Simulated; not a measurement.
## NiAs-type RaS

Method: PBE, scalar-relativistic; no spin polarisation; PAW, 600 eV, Γ-centred 8×8×4 mesh, 0.05 eV Gaussian smearing. The datasets are the program's generated set soft_2.

```cif
data_structure
_symmetry_space_group_name_H-M 'P 1'
_symmetry_Int_Tables_number 1
_cell_length_a 4.5702
_cell_length_b 4.5702
_cell_length_c 8.0508
_cell_angle_alpha 90.000
_cell_angle_beta 90.000
_cell_angle_gamma 120.000
_cell_volume 145.63
loop_
_atom_site_label
_atom_site_type_symbol
_atom_site_fract_x
_atom_site_fract_y
_atom_site_fract_z
_atom_site_occupancy
Ra1 Ra 0.00000 0.00000 0.00000 1
Ra2 Ra 0.00000 0.00000 0.50000 1
S1 S 0.33333 0.66667 0.25000 1
S2 S 0.66667 0.33333 0.75000 1
```

This is a trial structure: the heavier alkaline earths' oxides and chalcogenides take the rock-salt structure.

The geometry was relaxed with PBE and stays fixed; the gap of the first row includes a band path, the others are on their meshes. A negative pressure means that the level wants a smaller cell.

| level | k-mesh | gap (eV) | P (GPa) | rough cost (core-min) |
| --- | --- | --- | --- | --- |
| PBE | 8×8×4 | 2.45 | 0.0 | – |

Question: One more run on this cell gave a gap of 2.35 eV, a pressure of -1.8 GPa. Which level was it?
A. PBE with spin–orbit coupling (8×8×4)
B. r²SCAN (8×8×4)
C. LDA (8×8×4)
D. PBEsol (8×8×4)

Answer: D.

Question: One more run on this cell gave a gap of 2.93 eV, a pressure of -0.2 GPa. Which level was it?
A. r²SCAN (8×8×4)
B. PBE with spin–orbit coupling (8×8×4)
C. PBEsol (8×8×4)
D. LDA (8×8×4)

Answer: A.

The levels offered and not asked for:
```csv
level,k-mesh,gap (eV),P (GPa),rough cost (core-min)
PBE with spin–orbit coupling,8×8×4,2.46,-0.1,4
LDA,8×8×4,2.25,-2.9,0.5
```

**Reading the ladder.**

To first order a pressure P at this geometry moves the equilibrium volume by ΔV/V ≈ P/B0, with B0 = 36 GPa from PBE's equation of state: PBE with spin–orbit coupling −0.15/36.2 = −0.4 %, about 36.3 Å³/atom; r²SCAN −0.16/36.2 = −0.5 %, about 36.2 Å³/atom; PBEsol −1.80/36.2 = −5.0 %, about 34.6 Å³/atom; LDA −2.89/36.2 = −8.0 %, about 33.5 Å³/atom (from 36.41). These are estimates, not relaxations, and those over 6 % overshoot where the cell shrinks, since it stiffens.

The pressures rise from LDA over PBEsol to PBE. The gradient terms favour an uneven density and so weaken the binding; PBEsol's are smaller than PBE's, and LDA has none.

Semilocal functionals underestimate band gaps, commonly by a third or more.

Pressures are a third of the stress tensor's trace; costs are rough, on shared cores.
